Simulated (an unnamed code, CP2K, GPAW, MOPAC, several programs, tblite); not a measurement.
**Many methods on one cell: AlGa3N4 (ordering on rocksalt)**

An ordered 8-atom cell of AlGa3N4 on the rocksalt lattice (Pm-3m), relaxed with r2SCAN in the unnamed code, was computed with several methods. It is cubic, Pm-3m (No. 221); a = 4.177 Å in the conventional setting, 9.11 Å³ an atom. Al has 6 N at 2.09 Å; N has 6 Ga at 2.09 Å; Ga has 6 N at 2.09 Å; N has 2 Al at 2.09 Å and 4 Ga at 2.09 Å. No spin polarisation. The prototype was imposed, so other structures may be more stable.

```yaml
crystal:
  lattice:
    - [4.17716, 0.00000, 0.00000]
    - [0.00000, 4.17716, 0.00000]
    - [0.00000, 0.00000, 4.17716]
  atoms:
    - { symbol: Al, position: [0.00000, 0.00000, 0.00000] }
    - { symbol: N, position: [0.50000, 0.50000, 0.50000] }
    - { symbol: Ga, position: [0.50000, 0.50000, 0.00000] }
    - { symbol: N, position: [0.00000, 0.00000, 0.50000] }
    - { symbol: Ga, position: [0.50000, 0.00000, 0.50000] }
    - { symbol: N, position: [0.00000, 0.50000, 0.00000] }
    - { symbol: Ga, position: [0.00000, 0.50000, 0.50000] }
    - { symbol: N, position: [0.50000, 0.00000, 0.00000] }
```

Gaps and times are for a single point on this cell; volume and bulk modulus come from each method's own relaxation or energy curve at fixed shape. Times are rough, from shared hosts (Arm Neoverse V2), and each method has its own mesh and cell size. A dagger marks a closed or tiny gap in a crystal that DFT finds insulating: a failure of the method or a wrong SCF state. A star marks a curve whose lowest point is an end point. PM6 (MOPAC), PM7 (MOPAC), GFN2-xTB (tblite) treat a cluster of cells at its zone centre, which samples few k points: where these miss a band edge, the gap comes out too large for that reason alone. Gaps from k meshes are read at a limited set of points (mesh, symmetry points, PBE's band edges), so each method's own least gap may be somewhat smaller. xTB and the PM methods were fitted mostly to molecules, and can miss a solid's gap by electronvolts. Minimal bases can be far off for gaps. GLLB-SC's gap includes the derivative discontinuity. d marks a direct gap, i an indirect one (no mark: not told apart), a dash a value that wasn't computed or didn't pass its checks.

```csv
method,kind,gap (eV),own volume (Å³/atom),bulk modulus (GPa),atoms computed,processor time
"light PBE (260 eV, its own mesh)",light plane-wave,0.74 i,–,–,8,1.1 s
PM7 (MOPAC),semi-empirical,1.39,–,–,64,–
PBE,semilocal,0.93 i,9.41,221,8,4.3 s
PM6 (MOPAC),semi-empirical,2.42,–,–,64,–
GFN2-xTB (tblite),tight binding,2.07,8.54,212,64,–
r2SCAN,semilocal,1.48 i,9.11,253,8,10 s
PBE/SZV (CP2K),small basis,overlap 0.04†,9.99*,–,8,–
GLLB-SC (GPAW),model potential,2.00,–,–,8,–
PBE/DZVP (CP2K),small basis,0.84 i,9.51,218,8,–
```

Against r2SCAN (1.48 eV) and with closed or daggered gaps left aside, the nearest gap at the points sampled is that of PM7 (MOPAC) (-0.08 eV) and the farthest that of PM6 (MOPAC) (+0.94 eV). r2SCAN is only a yardstick of convenience: semilocal gaps usually lie below measured ones, which GLLB-SC and hybrids aim to mend.

Volumes against r2SCAN's: PBE +3.3 %, GFN2-xTB (tblite) -6.3 %, PBE/DZVP (CP2K) +4.4 %.

Runs without a result: GFN1-xTB (tblite) (single point).

Spin-orbit coupling is left out.
